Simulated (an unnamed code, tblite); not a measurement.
# CaZn2Se3 with GFN1-xTB from a Python script

These are simulated results from tblite 0.8.0, not measurements. The cell was built from a prototype and was relaxed with r2SCAN in plane waves (unnamed code). It may be hypothetical. All runs are without spin polarisation.

Space group I4/mmm (No. 139), tetragonal; conventional cell a = 3.989 Å, c = 16.187 Å, 21.47 Å³ an atom. Around Ca lie 6 Se at 2.82–2.85 Å; around Se lie 5 Zn at 2.50–2.82 Å and 1 Ca at 2.85 Å; around Zn lie 6 Se at 2.50–2.82 Å; around Se lie 2 Zn at 2.74 Å and 4 Ca at 2.82 Å.

tblite solves periodic systems at the zone centre alone, so the script builds a cluster of 3×3×1 conventional cells (108 atoms), which folds in a coarse mesh of k points.

Input script:

```python
import json
from ase import Atoms
from ase.build import make_supercell
from ase.units import Bohr, GPa, Hartree
from tblite.interface import Calculator

atoms = Atoms(['Ca', 'Se', 'Zn', 'Se', 'Zn', 'Se'],
              cell=[[-1.99453455, 1.99453455, 8.09371967], [1.99453455, -1.99453455, 8.09371967], [1.99453455, 1.99453455, -8.09371967]],
              scaled_positions=[[0.0, 0.0, 0.0], [0.823772821, 0.823772821, 0.0], [0.33075408, 0.33075408, 0.0], [0.176227179, 0.176227179, 0.0], [0.66924592, 0.66924592, 0.0], [0.5, 0.5, 0.0]],
              pbc=True)
cluster = make_supercell(atoms, [[0, 3, 3], [3, 0, 3], [1, 1, 0]])
calc = Calculator('GFN1-xTB', cluster.numbers, cluster.positions / Bohr, lattice=cluster.cell[:] / Bohr, periodic=cluster.pbc)
calc.set('temperature', 0.02 / Hartree)
calc.set('max-iter', 150)
res = calc.singlepoint()
levels = res.get('orbital-energies') * Hartree
nv = round(res.get('orbital-occupations').sum() / 2)
cells = len(cluster) // len(atoms)
out = {'energy_per_cell': res.get('energy') * Hartree / cells, 'homo': levels[nv - 1], 'lumo': levels[nv],
       'stress': (-res.get('virial') * Hartree / cluster.get_volume() / GPa).tolist(), 'charges': res.get('charges')[:len(atoms)].tolist(), 'electrons': 2 * nv / cells}
json.dump(out, open('results.json', 'w'))
for key, value in out.items():
    print(key, value)
```

Command: `python run.py`.

Output:

```
------------------------------------------------------------
  cycle        total energy    energy error   density error
------------------------------------------------------------
      1     -219.2433540871  -2.1848951E+02   6.8026788E-01
      2     -202.0077535018   1.7235601E+01   7.6262226E-01
      3     -222.7766644960  -2.0768911E+01   3.6344253E-01
      4     -226.0303430887  -3.2536786E+00   3.3306438E-02
      5     -226.0746384006  -4.4295312E-02   1.1095899E-02
      6     -226.0756693849  -1.0309843E-03   6.0356084E-03
      7     -226.0544812167   2.1188168E-02   1.2342928E-02
      8     -226.0758749913  -2.1393775E-02   5.5145308E-03
      9     -226.0771074253  -1.2324340E-03   3.9497562E-03
     10     -226.0779863151  -8.7888976E-04   2.1244237E-03
     11     -226.0786549942  -6.6867914E-04   3.5974472E-04
     12     -226.0786639534  -8.9591507E-06   1.8671254E-04
     13     -226.0786654940  -1.5405950E-06   9.5657746E-05
     14     -226.0786659199  -4.2594519E-07   3.2951679E-05
     15     -226.0786659527  -3.2759118E-08   1.6004220E-05
------------------------------------------------------------

energy_per_cell -341.772991728438
homo -11.640974250289647
lumo -11.640974250289617
stress [[-0.01287781455938233, 3.6694736146441452e-06, 6.878311464911129e-06], [3.669473614631842e-06, -0.012877814563915934, 6.878311550178505e-06], [6.878311464947998e-06, 6.878311550138536e-06, -0.216212794138903]]
charges [0.19741552243600569, -0.07426684015716786, 0.016573677478385562, -0.07425706045352005, 0.016577190448574974, -0.08199061344903624]
electrons 24.0
```

The cycle table is in hartree for the whole cluster, and the lines after it are in eV (the energy for one cell). The printed stress is in GPa and positive in compression, and the pressure is its mean diagonal.

GFN1-xTB gives no gap at the points read. On the same cell, plane-wave PBE (unnamed code, 10×10×10 k points and the special points) gives a gap of 0.21 eV and r2SCAN a gap of 0.70 eV; on shared hosts these took about 92 and 190 core-seconds on the 6-atom cell. Semilocal gaps usually lie below measured ones.

The same script was run on cells scaled at fixed shape and fractional coordinates:

| volume (Å³/atom) | energy (meV/atom) | pressure (GPa, positive in compression) | gap (eV) |
| --- | --- | --- | --- |
| 18.89 | 63.8 | 9.08 | 0.00 |
| 20.18 | 13.6 | 3.71 | 0.00 |
| 21.47 | 0.0 | -0.08 | 0.00 |
| 22.75 | 12.1 | -2.76 | 0.00 |
| 24.04 | 42.2 | -4.62 | 0.00 |

A Birch-Murnaghan fit puts the minimum at 21.43 Å³/atom, 0.2 % below the given cell, with a bulk modulus of 53.1 GPa at fixed shape.

xTB was fitted mostly to molecules, and a small cluster samples few k points, so gaps, pressures and kinks along a curve can be far from a solid's.

Spin-orbit coupling is left out.
